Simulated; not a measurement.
Level of theory: DFT PBE, scalar-relativistic, plane waves, PAW, and for the lanthanide a 4f-in-core norm-conserving potential. All cells share a 770 eV cutoff and Γ-centred k meshes spaced at most about 0.3 Å⁻¹ (about 0.25 or finer for metals, 2π included). No spin polarisation.

Each guess is relaxed in cell and atoms at zero pressure, on a coarse mesh first where it starts far from rest and then on a converged one. The steps can't lower the symmetry of the start, but it can rise. Energies are static (0 K, no zero-point motion).

Two unrelaxed guesses for Er₃RuC:

Guess 1.

```
Er Ru C
1.0
     4.47172    0.00000    0.00000
     0.00000    4.47172    0.00000
     0.00000    0.00000    4.47172
Er Ru C
3 1 1
Direct
  0.00000 0.50000 0.50000
  0.50000 0.00000 0.50000
  0.50000 0.50000 0.00000
  0.50000 0.50000 0.50000
  0.00000 0.00000 0.00000
```

Guess 2.

```
Er Ru C
1.0
     4.69654    0.00000    0.00000
     0.00000    4.69654    0.00000
     0.00000    0.00000    4.69654
Er Ru C
3 1 1
Direct
  0.50000 0.50000 0.00000
  0.00000 0.50000 0.50000
  0.50000 0.00000 0.50000
  0.00000 0.00000 0.00000
  0.50000 0.50000 0.50000
```

Question: Which guess leads to the lower structure, and by how much?

Answer: Guess 2 ends lower, by 1.11 eV/atom. Guess 1: Pm-3m at 17.9 Å³/atom → Pm-3m (antiperovskite type) at 26.9 Å³/atom; Guess 2: Pm-3m at 20.7 Å³/atom → Pm-3m (antiperovskite type) at 20.9 Å³/atom. Counting Er or Ru atoms around C (for each partner element, those within 1.25 times its shortest distance or 1.15 times the sum of covalent radii, where it is the nearest in units of that sum or under 1.3; the shortest distance is added where it is long for a bond), the end of guess 1 has C 12 from 3.6 Å and the end of guess 2 has C 6. End of guess 1. Conventional cell: a = 5.123 Å. Er has 2 Ru at 2.56 Å, 4 C at 3.62 Å and 8 Er at 3.62 Å; Ru is surrounded by 6 Er at 2.56 Å; C is surrounded by 12 Er at 3.62 Å. End of guess 2. Conventional cell: a = 4.710 Å. Er is surrounded by 2 C at 2.36 Å, 4 Ru at 3.33 Å and 8 Er at 3.33 Å; Ru has 12 Er at 3.33 Å; C is surrounded by 6 Er at 2.36 Å.

Ends held by symmetry can be saddle points.

The lanthanide is trivalent by construction, without f bands, f moments or other valences.
